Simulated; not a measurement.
La3InN: energy above given cell and pressure against volume ratio

Plane-wave density functional theory, PAW datasets, Gaussian smearing 0.05 eV: equation of state, the given zero-pressure cell scaled in volume with shape and atoms relaxed. The results are calculated, by an electronic-structure code.

The cell before it is scaled or strained (space group Pm-3m, No. 221):
```
La3InN
1.0
      5.0910     0.0000     0.0000
      0.0000     5.0910     0.0000
      0.0000     0.0000     5.0910
La In N
3 1 1
Direct
  0.00000 0.50000 0.50000
  0.50000 0.00000 0.50000
  0.50000 0.50000 0.00000
  0.00000 0.00000 0.00000
  0.50000 0.50000 0.50000
```

Settings of every row: functional PBE; exact exchange fraction 0; fraction rule fixed; exchange screening 0 Å⁻¹; dispersion D4; spin treatment none; moment partition spheres; spin axis none; wave cutoff 420 eV; k mesh 6x6x6.

Atom hubbard u: 0 on all atoms.

Limits: no spin-orbit coupling, which matters for these elements.

```
row  volume ratio  V (Å³/atom)  energy above given cell (meV per atom)  pressure (GPa)
  1          0.96       25.334                                       ?               ?
  2          0.98       25.862                                    2.27            1.41
  3             1        26.39                                       0           -0.01
  4          1.02       26.918                                     2.1           -1.29
  5          1.04       27.446                                    8.22           -2.47
```

Question: what energy above given cell and pressure should row 1 give?

Worked fit of energy above given cell. Take u = (V_r/V)^(2/3) − 1 with V_r = 26.654 Å³ an atom, which is twice the finite (Eulerian) strain; such expansions in the strain, on which the Birch-Murnaghan equation of state is built, carry the rest volume and the bulk modulus. The shown rows have u = 0.02031, 0.00666, -0.00655, -0.01933. Least squares give energy above given cell = 0.527 − 161.89 × u + 12205.3 × u² meV per atom; a straight line predicts inner rows, each left out in turn, worse (root mean square 3 against 0.023 meV per atom). The rows lie off it by 0.00, 0.01, -0.01, 0.00. Its lowest point lies at u = 0.0066, or V = 26.39 Å³ an atom, and the curvature there gives the bulk modulus with shape and atoms relaxed, B = (4/9)(1 + u)² E″(u)/V = 66.7 GPa. The withheld row has u = 0.03444, so the fit gives 0.527 − 161.89 × (0.03444) + 12205.3 × (0.03444)² = 9.43 meV per atom.

The calculation gave 9.42 meV per atom. The fit lies 0.01 meV per atom (0.11 % of the column's range) above it, one unit of the last digit. This row lies beyond the range of the fit.

Worked fit of pressure. Take u = (V_r/V)^(2/3) − 1 with V_r = 26.654 Å³ an atom, which is twice the finite (Eulerian) strain; such expansions in the strain, on which the Birch-Murnaghan equation of state is built, carry the rest volume and the bulk modulus. The shown rows have u = 0.02031, 0.00666, -0.00655, -0.01933. Least squares give pressure = −0.665 + 97.58 × u + 222.4 × u² GPa; a straight line predicts inner rows, each left out in turn, worse (root mean square 0.056 against 0.01 GPa). All shown rows lie on it to the printed digit. The pressure vanishes at u = 0.0067, or V = 26.39 Å³ an atom, and there the bulk modulus with shape and atoms relaxed is B = −V dP/dV = (2/3)(1 + u) dP/du = 67.5 GPa. The withheld row has u = 0.03444, so the fit gives −0.665 + 97.58 × (0.03444) + 222.4 × (0.03444)² = 2.96 GPa.

The calculation gave 2.99 GPa. The fit lies 0.03 GPa (1 % of the value, 0.55 % of the column's range) below it; its largest miss of a shown row is 0.00 GPa. This row lies beyond the range of the fit.

Time and hardware: 5 of the runs behind this (inputs of 5 atoms) took 1.1 s of wall time each, on 8 threads of Arm Neoverse V1. Launch command: `dft run input.yaml --threads 8 --pin off --max-ram 12288MiB --backend cpu --events-out ev --progress --plain --runs-dir out`. The hosts were shared with other jobs. The program was a development build.
